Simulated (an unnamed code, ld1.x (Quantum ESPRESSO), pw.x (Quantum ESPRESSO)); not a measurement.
## carbon (C): does the TM potential hold in the solid?

carbon (C), norm-conserving Troullier–Martins (Kleinman–Bylander form), made with ld1.x (Quantum ESPRESSO) 7.5 (LDA (PW92), scalar-relativistic). Core [He], reference 2s2 2p2. Waves: 2p (bound): rc 1.35 bohr; 3d channel at -0.15 Ry: rc 1.40 bohr; 2s (bound): rc 1.05 bohr. Local part: the s channel. Core correction: none.

Crystal test: sc C in pw.x 7.5, no spin, 18³ k-points, Fermi–Dirac smearing 0.01 Ry, cutoffs 120/480 Ry. The reference is all-electron LAPW (unnamed code) with the same functional, mesh and smearing; V0 and B0 come from Birch–Murnaghan fits to the pressures at five volumes. Errors are pseudo minus all-electron; Δ is the rms difference of the E(V) curves that follow from these fits, minima aligned, over ±6 % about the mean V0. Mesh and smearing are coarse, so the numbers serve the comparison and aren't converged zero-temperature values; the lattice is a test structure that the element need not adopt.

```
V (Å³/atom)  P all-electron (GPa)  P pseudo (GPa)
      4.942                 34.22           32.70
      5.072                 22.37           21.05
      5.202                 11.87           10.72
      5.332                  2.47            1.48
      5.462                 -5.98           -6.82
```

All-electron: a0 = 1.751 Å (V0 = 5.37 Å³/atom), B0 = 355.9 GPa.

Pseudopotential: mean pressure error (GPa): -1.16; a0 (Å): 1.749; a0 error (%): -0.09; B0 error (%): -0.7; Δ (meV/atom): 1.1.

Q: At the middle volume, how do free energy and pressure move when the wave cutoff is lowered (ecutrho kept at four times it)?

A:

```
cutoff (Ry)  shift of F (meV/atom)  shift of P (GPa)
         54                  +77.3             -7.66
         72                  +29.0             -1.45
         96                   +7.3             -1.01
```

The run at the middle volume (220 k-points, 5 iterations) took about 11 s on one core of a shared host (Neoverse-V1, 32 threads, 247 GiB, load 17).
